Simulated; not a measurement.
# C, simple cubic: geometry optimisation

These are results of DFT, r2SCAN, plane waves (500 eV) with PAW, scalar-relativistic, not measurements. The PAW files were generated under PBE, with cores re-solved for the functional.

k-point mesh 16×16×16, Fermi-Dirac smearing 0.1 eV, no spin polarisation. Cell and atoms relax.

Starting structure:

```yaml
crystal:
  lattice:
    - [1.9260827495, 0.0, 0.0]
    - [0.0, 1.9260827495, 0.0]
    - [0.0, 0.0, 1.9260827495]
  atoms:
    - { symbol: C, position: [0.0, 0.0, 0.0] }
hamiltonian:
  xc: r2scan
  pseudopotentials:
    kind: paw
    paw:
      C: "pseudopotentials/C.paw"
basis:
  ecutwfc: 500
  fft_grid_basis: typed
kpoints:
  mp_grid: { grid: [16, 16, 16], shift: [0, 0, 0] }
magnetization:
  spin_polarized: false
scf:
  occupations: { method: fermi_dirac, width: 0.1 }
relax:
  max_steps: 60
  f_tol: 0.01
  cell: {}
```

Q: The pressure at the start is -46.4 GPa. By how much does the volume change?

A: From 7.15 to 5.54 Å³ per atom, -22.4 %. The final cell has a = 1.770 Å.

Q: How much energy does the relaxation gain?

A: 284.5 meV per atom.

Path of the relaxation (the plane waves are chosen anew near the end, which can shift the energy a little):

```csv
step,E − E(final) (meV/atom),V (Å³/atom),P (GPa),max force (eV/Å)
0,284.48,7.145,-46.39,0.000
1,68.90,6.249,-28.30,0.000
2,6.79,5.343,12.83,0.000
3,-0.38,5.596,-2.89,0.000
4,-0.87,5.544,-0.02,0.000
5,0.00,5.544,0.07,0.000
6,0.00,5.545,0.00,0.000
7,0.00,5.545,0.00,0.000
```

Time and hardware: the r2SCAN relaxation behind this needed 12 s on one thread of Intel Xeon Platinum 8259CL (Skylake/Cascade Lake). Command: `dft run input.yaml --threads 1 --pin off --max-ram 3584MiB --backend cpu --events-out ev --progress --plain --runs-dir out`. The host was shared, so the time is rough. The program was a development build.
